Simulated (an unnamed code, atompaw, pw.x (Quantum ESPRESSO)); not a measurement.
**From atom to crystal: PAW (atompaw) potential for copper**

```json
{"Element": "copper (Cu)", "Generator": "atompaw 4.2.0.5", "Type": "PAW", "Functional": "LDA (PW92)", "Relativity": "scalar-relativistic", "Frozen core": "[Ar]", "Valence charge": "11", "Reference configuration": "3d9 4s2 4p0", "Partial waves": "4s (bound): rc 1.90 bohr; 4s channel at 2.15 Ry: rc 2.70 bohr; 4p (bound, empty): rc 2.70 bohr; 4p channel at 1.8 Ry: rc 2.70 bohr; 3d (bound): rc 1.60 bohr; 3d channel at 4.2 Ry: rc 1.60 bohr", "Local potential": "troulliermartins scheme with l = 3 at 0 Ry, radius 2.20 bohr", "Core correction": "smooth core density matched at 2.10 bohr", "Augmentation charge": "besselshape compensation charge, radius 2.10 bohr; PAW radius 2.70 bohr; waves and projectors: custom rrkj vanderbiltortho"}
```

Atomic tests: cutoffs needed: 40 Ry and 70 Ry (the cutoffs (Ry, on a coarse ladder) from which the occupation-weighted sum of valence levels, in a spherical-Bessel basis at the reference potential, stays within 10 and 1 mRy of its value at 400 Ry); ghost test: no extra level below or beside the all-electron valence levels (s, p, d, f tested) (spherical-Bessel basis up to 400 Ry, 20 bohr box); lowest eigenvalue of the overlap operator: 0.19 (s channel).

Crystal test: bcc Cu in pw.x 7.5, no spin, 16³ k-points, Fermi–Dirac smearing 0.01 Ry, cutoffs 85/850 Ry. The reference is all-electron LAPW (unnamed code) with the same functional, mesh and smearing; V0 and B0 come from Birch–Murnaghan fits to the pressures at five volumes. Errors are pseudo minus all-electron; Δ is the rms difference of the E(V) curves that follow from these fits, minima aligned, over ±6 % about the mean V0. Mesh and smearing are coarse, so the numbers serve the comparison and aren't converged zero-temperature values; the lattice is a test structure that the element need not adopt.

```json
{"V (Å³/atom)": "10.393", "P all-electron (GPa)": "10.69", "P pseudo (GPa)": "11.81"}
{"V (Å³/atom)": "10.666", "P all-electron (GPa)": "4.87", "P pseudo (GPa)": "5.75"}
{"V (Å³/atom)": "10.940", "P all-electron (GPa)": "-0.14", "P pseudo (GPa)": "0.36"}
{"V (Å³/atom)": "11.213", "P all-electron (GPa)": "-4.45", "P pseudo (GPa)": "-3.97"}
{"V (Å³/atom)": "11.487", "P all-electron (GPa)": "-8.15", "P pseudo (GPa)": "-7.85"}
```

All-electron: a0 = 2.796 Å (V0 = 10.93 Å³/atom), B0 = 186.3 GPa.

Pseudopotential: mean pressure error (GPa): +0.66; a0 (Å): 2.799; a0 error (%): +0.10; B0 error (%): +2.5; Δ (meV/atom): 1.5. The largest radius (2.70 bohr) exceeds half the bond length (2.29 bohr), so the spheres overlap, which is one possible source of error among others.

Problem. At the middle volume, how do free energy and pressure move when the wave cutoff is lowered (ecutrho held at 850 Ry)?

Solution.

```tsv
cutoff (Ry)	shift of F (meV/atom)	shift of P (GPa)
38	+228.3	-27.24
51	+66.5	-1.29
68	+4.4	-0.67
```

The run at the middle volume (145 k-points, 6 iterations) took about 15 s on one core of a shared host (Intel(R) Xeon(R) 6975P-C, 192 threads, 378 GiB, load 9).
